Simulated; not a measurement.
# Pa (Pa, isolated atom): the cost of one run

Program: an electronic-structure code. Level of theory: DFT, plane waves (420 eV) with PBE-made PAW files, scalar-relativistic; functionals as named at each step. These are calculated values, not measurements.

### 1 The system as given

Periodic box: 14.0 × 14.4 × 14.8 Å.

As a file:

```xyz
1
Lattice="14.0000 0.0000 0.0000 0.0000 14.4000 0.0000 0.0000 0.0000 14.8000" Properties=species:S:1:pos:R:3 pbc="T T T"
Pa    7.0000    7.2000    7.4000
```

### 2 PBE single point

The run with PBE.

Input file input.yaml:

```yaml
crystal:
  lattice:
    - [14.0, 0.0, 0.0]
    - [0.0, 14.4, 0.0]
    - [0.0, 0.0, 14.8]
  atoms:
    - { symbol: Pa, position: [0.5, 0.5, 0.5], spin: 3.0 }
  symmetry: { detect: false, time_reversal: true }
hamiltonian:
  xc: pbe
  pseudopotentials:
    kind: paw
    paw:
      Pa: "pseudopotentials/Pa.paw"
basis:
  ecutwfc: 420
  fft_grid_basis: typed
kpoints:
  mp_grid: { grid: [1, 1, 1], shift: [0, 0, 0] }
magnetization:
  spin_polarized: true
scf:
  occupations: { method: fermi_dirac, width: 0.01 }
```

Launch:

```bash
$ dft run input.yaml --threads 4 --pin off --max-ram 10240MiB --backend cpu --events-out ev --progress --plain --runs-dir out
```

**Question.** How long does this run take on 4 threads of Arm Neoverse V2, shared host, and how much memory does it need?

About 79 s, with a peak of 1.7 GiB.
